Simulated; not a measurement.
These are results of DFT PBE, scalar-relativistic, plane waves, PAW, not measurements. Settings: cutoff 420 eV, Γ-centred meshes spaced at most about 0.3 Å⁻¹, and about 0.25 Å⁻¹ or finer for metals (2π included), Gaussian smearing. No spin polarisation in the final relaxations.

All energies are static (0 K, no zero-point motion).

Two relaxed structures of La2Hf2O:

A. Space group I4/mmm (No. 139), tetragonal, a = 4.623 Å, c = 13.214 Å. La is surrounded by 2 O at 2.31 Å, 4 La at 3.27 Å and 2 Hf at 3.30 Å; Hf is surrounded by 4 Hf at 3.27 Å and 2 La at 3.30 Å; O is surrounded by 4 La at 2.31 Å.

B. Space group Cmmm (No. 65), orthorhombic, a = 4.866 Å, b = 12.072 Å, c = 4.935 Å. La has 6 Hf at 3.35–3.47 Å, 3 La at 3.47–3.56 Å and 4 O at 3.90 Å; Hf has 1 O at 1.99 Å, 2 Hf at 3.18 Å and 6 La at 3.35–3.47 Å; O has 2 Hf at 1.99 Å and 8 La at 3.90 Å.

Question: Which is lower in energy, and by how much?

Answer: B is lower, by 0.49 eV/atom. A has space group I4/mmm (No. 139), 28.2 Å³/atom and no gap on its mesh; B has space group Cmmm (No. 65), 29.0 Å³/atom and no gap. Counting Hf or La atoms around O (for each partner element, those within 1.25 times its shortest distance or 1.15 times the sum of covalent radii, where it is the nearest in units of that sum or under 1.3), A has O 4 and B has O 2. Both come from invented guesses. A third cell relaxed alike, in P4/mmm, lies 0.31 eV/atom below the lower of the two.

These runs have no spin–orbit coupling, which can matter for Hf. A magnetic state wasn't ruled out in cells without spin, among them I4/mmm. Cells relaxed within their symmetry can be saddle points.

B lies 0.49 eV/atom below A, and the two differ in both oxygen bonding and metal packing. In A, oxygen binds to La at 2.31 Å, while the La–La contacts of 3.27 Å are strongly compressed relative to elemental La. B relaxes these to 3.47–3.56 Å and gives oxygen two short Hf–O bonds of 1.99 Å; its La–O separations of 3.90 Å are too long for appreciable bonding. Relief of the crowding between the large La atoms, together with strong Hf 5d–O 2p bonding, probably accounts for the ordering. The energy difference can't be read as a general preference of oxygen for Hf, since La is also strongly oxophilic and the metal framework changes at the same time.

The missing gaps fit the composition: one oxide ion takes up only a small share of the metal valence electrons, leaving the rest in La and Hf d-derived bands. B is favoured only over A, as the P4/mmm cell is lower still, and separation into a La-rich oxide and metallic Hf remains untested.

Timing: 3 of the runs behind this (PBE cell relaxation; inputs of 5 atoms) took 81 s to 3.4 min of wall time each, on one thread of Intel Xeon at 2.6 GHz (Ice Lake). Launch command: `dft run input.yaml --threads 1 --pin off --max-ram 2560MiB --backend cpu --events-out ev --progress --plain --runs-dir out`. The hosts were shared, so the times are rough. The program was a development build.
